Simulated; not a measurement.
## Ag started at a second open point in cubic perovskite SrTiO3, 41 atoms, charge +1

All numbers below come from DFT, PBEsol, PAW, plane waves.

Command:

```sh
dft run in.yaml --threads 7 --pin off --max-ram 13300MiB --runs-dir r --events-out ev --progress --plain
```

The input less its lattice and atoms:

```yaml
crystal:
  symmetry: { detect: false }
kpoints:
  mp_grid: { grid: [1, 1, 1], shift: [0.25, 0.25, 0.25] }
hamiltonian:
  xc: pbesol
total_charge: 1
scf:
  occupations: { method: fermi_dirac, width: 0.01 }
relax:
  f_tol: 0.03
  max_steps: 80
  escape_saddle: false
  adjacent_minimum: "off"
output:
  forces: true
  eigenvalues: true
  populations: true
  charged_corrections: { epsilon: 300 }
```

Start:

```xyz
41
Lattice="7.7828 0.0000 0.0000 0.0000 7.7828 0.0000 0.0000 0.0000 7.7828" Properties=species:S:1:pos:R:3 pbc="T T T"
Sr    7.7747    7.7606    0.0083
Sr    0.0050    0.0319    3.8613
Sr    7.7612    3.8692    0.0139
Sr    0.0123    3.9030    3.8665
Sr    3.8583    7.7712    0.0135
Sr    3.8951    0.0186    3.8589
Sr    3.9006    3.8915    7.7624
Sr    3.8891    3.8992    3.9059
Ti    1.9549    1.9445    1.9813
Ti    1.9504    1.9707    5.8250
Ti    1.9530    5.8287    1.9311
Ti    1.9244    5.9031    5.8315
Ti    5.8440    1.9351    1.9259
Ti    5.8314    1.9280    5.8599
Ti    5.8199    5.8444    1.9459
Ti    5.8275    5.8210    5.8107
O     1.9140    1.9563    0.0037
O     1.9257    1.9501    3.8839
O     1.9538    5.8297    0.0122
O     1.9370    5.8400    3.8831
O     5.8423    1.9352    7.7652
O     5.8513    1.9447    3.8713
O     5.8482    5.8261    7.7497
O     5.8616    5.8556    3.8623
O     0.0138    1.9395    1.9359
O     7.7782    1.9889    5.8315
O     7.7719    5.8275    1.9170
O     7.7775    5.8358    5.8357
O     3.8887    1.9351    1.9225
O     3.9056    1.9253    5.8509
O     3.8926    5.8423    1.9286
O     3.9164    5.8307    5.8487
O     1.9610    0.0109    1.9358
O     1.9483    0.0204    5.8309
O     1.9549    3.8795    1.9209
O     1.9509    3.8500    5.8180
O     5.8700    0.0355    1.9493
O     5.8287    0.0188    5.8534
O     5.8231    3.9317    1.9312
O     5.8456    3.8863    5.8346
Ag    1.9412    3.8684    3.8958
```

Steps:

```json
{"step": "start", "energy less the first (eV)": "0.000", "largest force component (eV/Å)": "21.769"}
{"step": "1", "energy less the first (eV)": "-6.995", "largest force component (eV/Å)": "9.969"}
{"step": "2", "energy less the first (eV)": "-10.928", "largest force component (eV/Å)": "3.250"}
{"step": "3", "energy less the first (eV)": "-11.420", "largest force component (eV/Å)": "1.030"}
{"step": "4", "energy less the first (eV)": "-11.647", "largest force component (eV/Å)": "0.848"}
{"step": "5", "energy less the first (eV)": "-11.735", "largest force component (eV/Å)": "0.106"}
{"step": "6", "energy less the first (eV)": "-11.741", "largest force component (eV/Å)": "0.208"}
{"step": "7", "energy less the first (eV)": "-11.754", "largest force component (eV/Å)": "0.064"}
{"step": "8", "energy less the first (eV)": "-11.755", "largest force component (eV/Å)": "0.052"}
{"step": "9", "energy less the first (eV)": "-11.755", "largest force component (eV/Å)": "0.051"}
{"step": "10", "energy less the first (eV)": "-11.757", "largest force component (eV/Å)": "0.010"}
```

A structure on the way, about -10.93 eV from the start:

```
Sr Ti O Ag
1.0
     7.78282    0.00000    0.00000
     0.00000    7.78282    0.00000
     0.00000    0.00000    7.78282
Sr Ti O Ag
8 8 24 1
Direct
  0.99585 0.99984 0.00030
  0.00194 0.00225 0.49796
  0.00375 0.49901 0.99794
  0.95236 0.49946 0.49868
  0.50186 0.00061 0.99856
  0.49733 0.00220 0.49919
  0.49595 0.50038 0.99862
  0.54940 0.49993 0.50094
  0.25044 0.24564 0.24785
  0.24960 0.25113 0.75459
  0.25029 0.75232 0.24382
  0.24722 0.76092 0.75163
  0.75011 0.24629 0.24787
  0.74993 0.24662 0.75297
  0.74919 0.74996 0.24864
  0.74857 0.75042 0.75109
  0.24734 0.24490 0.99952
  0.24844 0.22758 0.49789
  0.25125 0.75450 0.99902
  0.24941 0.77084 0.49927
  0.75072 0.25091 0.99911
  0.74973 0.25227 0.49779
  0.75083 0.74986 0.99848
  0.75144 0.75002 0.49846
  0.00028 0.25181 0.25019
  0.99989 0.25361 0.74745
  0.00015 0.74829 0.24847
  0.00087 0.74979 0.74879
  0.49941 0.24950 0.24893
  0.50049 0.25047 0.74887
  0.50026 0.75074 0.24985
  0.50096 0.74891 0.74808
  0.25123 0.99972 0.24402
  0.24983 0.00119 0.75358
  0.25121 0.49943 0.22673
  0.25197 0.49806 0.76944
  0.75218 0.00159 0.25005
  0.75060 0.00171 0.75005
  0.74912 0.50209 0.25073
  0.74990 0.50080 0.74717
  0.25116 0.49760 0.50001
```

End:

```
Sr Ti O Ag
1.0
     7.78282    0.00000    0.00000
     0.00000    7.78282    0.00000
     0.00000    0.00000    7.78282
Sr Ti O Ag
8 8 24 1
Direct
  0.01142 0.00258 0.00140
  0.99679 0.00231 0.50285
  0.99684 0.50406 0.00112
  0.95325 0.50788 0.50678
  0.49968 0.00367 0.00252
  0.49763 0.00314 0.50065
  0.49768 0.50189 0.00187
  0.58336 0.50471 0.50365
  0.25583 0.24815 0.24694
  0.25510 0.24801 0.75647
  0.25504 0.75776 0.24673
  0.25580 0.75619 0.75489
  0.75758 0.24902 0.24780
  0.75495 0.24796 0.75933
  0.75492 0.76048 0.24686
  0.75272 0.76159 0.76041
  0.26038 0.23655 0.99587
  0.23297 0.21529 0.49448
  0.26477 0.75648 0.99679
  0.22305 0.77341 0.49720
  0.73394 0.24817 0.99915
  0.76155 0.24770 0.49853
  0.72549 0.75158 0.99931
  0.76448 0.75626 0.49807
  0.99694 0.23601 0.23459
  0.99545 0.23039 0.75866
  0.99550 0.75969 0.22939
  0.99323 0.76660 0.76517
  0.49713 0.26100 0.25996
  0.49596 0.26849 0.73321
  0.49596 0.73460 0.26710
  0.49569 0.72889 0.72787
  0.26018 0.99716 0.23508
  0.26499 0.99808 0.75534
  0.23315 0.49573 0.21403
  0.22275 0.49843 0.77177
  0.73415 0.00036 0.24699
  0.72524 0.00051 0.75033
  0.76141 0.49973 0.24648
  0.76459 0.49926 0.75513
  0.27491 0.49340 0.49185
```

Self-consistency was reached.

Time: 45 s of wall time on 7 threads of a Neoverse-V2 processor, on a host shared with other runs; peak host memory 1.1 GiB.

Task: How much energy did the relaxation gain, and which atom moved most?

Result: 11.76 eV in 10 steps, from a start with small random displacements (neighbours that lie too close to an added atom are first pushed off) (the gain also holds any tilting of the ideal host); atom 8 (Sr) moved 0.65 Å, the median atom 0.13 Å (drift of the whole cell removed).

The one k point has no symmetry partners, which can distort the end along one axis.
